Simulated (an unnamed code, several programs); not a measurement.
CsH in the CsCl structure, relaxed with r2SCAN in the unnamed code (plane waves, PAW): space group Pm-3m (No. 221), cubic; a = 3.813 Å in the conventional setting, 27.72 Å³ an atom. Cs is surrounded by 8 H at 3.30 Å; H is surrounded by 8 Cs at 3.30 Å. The cell was then scaled with its shape and fractional coordinates held. No spin polarisation and no zero-point or thermal motion; the cell was built from a prototype and may be hypothetical.

| V (Å³/atom) | E (meV/atom) |
| --- | --- |
| 26.057 | 4.99 |
| 26.889 | 1.21 |
| 27.721 | 0.00 |
| 29.384 | 3.79 |

(1) Pass a cubic E = c₀ + c₁u + c₂u² + c₃u³, with u = V − 27.513 Å³, through these points.

(2) Where is the minimum, and what bulk modulus follows?

(3) Predict the energy and the pressure at the withheld volume, 28.552 Å³.

## Answers

(1) c₀ = 0.08, c₁ = -0.734, c₂ = 1.654, c₃ = -0.1082 (meV and Å³).

(2) dE/du = 0 at u = +0.227, so V₀ = 27.74 Å³. B = V₀ d²E/dV² = 27.74 × (2c₂ + 6c₃u) = 27.74 × 3.160 = 88 meV/Å³, and 1 meV/Å³ is 0.16022 GPa: 14 GPa. A third-order Birch-Murnaghan fit to all five points gives 27.74 Å³ and 14 GPa.

(3) With u = +1.039: E ≈ 0.98 meV and P = −dE/dV ≈ -0.38 GPa. The run gives 0.97 meV and, from its stress, -0.37 GPa.

Timing: 5 of the runs behind this (r2SCAN single point; inputs of 2 atoms) took 1.2 s of wall time each, on 2 threads of Arm Neoverse V2. Launch command: `dft run input.yaml --threads 2 --pin off --max-ram 2764MiB --backend cpu --events-out ev --progress --plain --runs-dir out`. The hosts were shared, so the times are rough. The unnamed code was a development build.
